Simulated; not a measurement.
Input

```yaml
crystal:
  lattice:
    - [3.8314182344, -2.0892550528, 0.0]
    - [3.8314182344, 2.0892550528, 0.0]
    - [0.0, 0.0, 8.112274221]
  atoms:
    - { symbol: Cl, position: [0.8863233309, 0.1136766691, 0.1064141082] }
    - { symbol: Cl, position: [0.6136766691, 0.3863233309, 0.6064141082] }
    - { symbol: Cl, position: [0.1136766691, 0.8863233309, 0.8935858918] }
    - { symbol: Cl, position: [0.3863233309, 0.6136766691, 0.3935858918] }
hamiltonian:
  xc: pbe
  pseudopotentials:
    kind: paw
    paw:
      Cl: "pseudopotentials/Cl.paw"
basis:
  ecutwfc: 420
  fft_grid_basis: typed
kpoints:
  mp_grid: { grid: [7, 7, 4], shift: [0, 0, 0] }
magnetization:
  spin_polarized: false
scf:
  occupations: { method: fermi_dirac, width: 0.05 }
  lower_state_search: "off"
output:
  stress: true
```

Output

```
Engine: dft, x86_64-unknown-linux-gnu
Pseudopotentials: kind: paw
Pseudopotential: Cl, paw, valence charge 7, recommended cutoff 420 eV (normal) 
Functional definition: PBE
  parameter kappa = 0.804
  parameter beta = 0.06672455060314922
  exchange = pbe_x(kappa = kappa, mu = beta*pi^2/3)
  correlation = pbe_c(beta = beta)
Crystal: 4 atoms, lattice volume = 129.874 Å³
Basis set: ecut = 420 eV, 2521 PW (Γ)
Bands: 18, of which v1, the nominal top of the filled ones, is band 14 counted from 1 (13 counted from 0)
Symmetry: 8 space group operations
Space group: Cmce (ITA 64), of the structure as read, at distance tolerance 5.1e-5 Å
k-points: 48 of 196
Non-local potential: Cl, projectors of the file, l = 0: 2, l = 1: 2, l = 2: 2
PAW form: soft (Blöchl's): semilocal exchange-correlation on the pseudo side does not see the compensation charge
PAW one-centre angular grid: Cl, 110 points (default); XC on 64 Gauss nodes
Initial density: superposition of atomic densities (neutral atoms: chi_scale 0, normalization atom), corrected by the library's trained network
Initial wavefunctions: pseudopotential atomic-orbital guess
Functional: x = pbe(κ = 0.804, μ = 0.2195149727645171), c = pbe(β = 0.06672455060314922)
SCF iter   1: F=—  HF=-4317.919979 eV  |F-HF|=—  |Δ(HF+E_count)|=         —  Δρ=1.39e-3  dr2=1.09e-3  ethr=1.77e-3  ⟨swp⟩=6.4  Hψ=4957  notcnv=0
SCF iter   2: F=—  HF=-4317.920114 eV  |F-HF|=—  |Δ(HF+E_count)|=   1.35e-4  Δρ=7.54e-4  dr2=3.43e-4  ethr=3.91e-6  ⟨swp⟩=2.4  Hψ=1920  notcnv=0
SCF iter   3: F=—  HF=-4317.920204 eV  |F-HF|=—  |Δ(HF+E_count)|=   9.02e-5  Δρ=1.65e-4  dr2=3.61e-5  ethr=1.23e-6  ⟨swp⟩=2.0  Hψ=1536  notcnv=0
SCF iter   4: F=—  HF=-4317.920199 eV  |F-HF|=—  |Δ(HF+E_count)|=   5.60e-6  Δρ=6.03e-5  dr2=3.78e-6  ethr=1.29e-7  ⟨swp⟩=2.1  Hψ=1349  notcnv=0
SCF iter   5: F=—  HF=-4317.920200 eV  |F-HF|=—  |Δ(HF+E_count)|=   6.99e-7  Δρ=9.12e-6  dr2=1.57e-7  ethr=1.35e-8  ⟨swp⟩=2.3  Hψ=1462  notcnv=0
SCF iter   6: F=-4317.920200 eV  HF=-4317.920200 eV  |F-HF|=3.37e-9  |Δ(HF+E_count)|=   1.68e-7  Δρ=2.97e-6  dr2=1.06e-8  ethr=3.57e-10  ⟨swp⟩=4.0  Hψ=3070  notcnv=0
SCF 1 converged in 6 iterations: F = -4317.920200 eV  dr2 = 1.06e-8
SCF converged after 6 iterations
Free energy (F): -4317.920200 eV
Harris-Foulkes:  -4317.920200 eV  (|F-HF|=3.37e-9)
Internal energy: -4317.920200 eV  (E = F + TS)
E sigma→0 (E₀):  -4317.920200 eV
Fermi energy:    1.082817 eV
--- Per-component energies (eV) ---
  E_band       = -173.610284
  E_kinetic    = 641.052629
  E_local      = -1278.445091  (includes V_loc(G=0)·N_el)
  E_nonlocal   = 114.904637
  E_hartree    = 409.488145
  E_xc         = -425.388047
  E_vxc        = -483.780468  (∫ρ·V_xc dr)
  E_paw        = -2635.996635  (= ΣΔE_a)
  E_vpaw       = 13.683024  (= ΣTr[D̂ρ^β])
  E_aug_tail   = 0.000367  (compensation charges beyond the density's cutoff)
  E_ewald      = -1143.536205
  E_smearing   = -0.000000  (= −TS)
  E_closure    = -0.000000  (closes the sum)
  Σ components = -4317.920200   (vs F -4317.920200, Δ=0.00e0)
--- Stress (GPa, compression-positive) ---
        0.100101       0.000000       0.000000
        0.000000       1.737437       0.000000
        0.000000       0.000000       4.788763
  P = ⅓ Tr σ = 2.2088 GPa (22.088 kbar)
```

Launched by

```sh
dft run input.yaml --threads 1 --pin off --max-ram 3584MiB --backend cpu --events-out ev --progress --plain --runs-dir out
```

On 1 thread of Intel(R) Xeon(R) Platinum 8259CL CPU @ 2.50GHz (Skylake/Cascade Lake) (shared host) this took about 7.5 s of wall time and 6.7 s of CPU time.
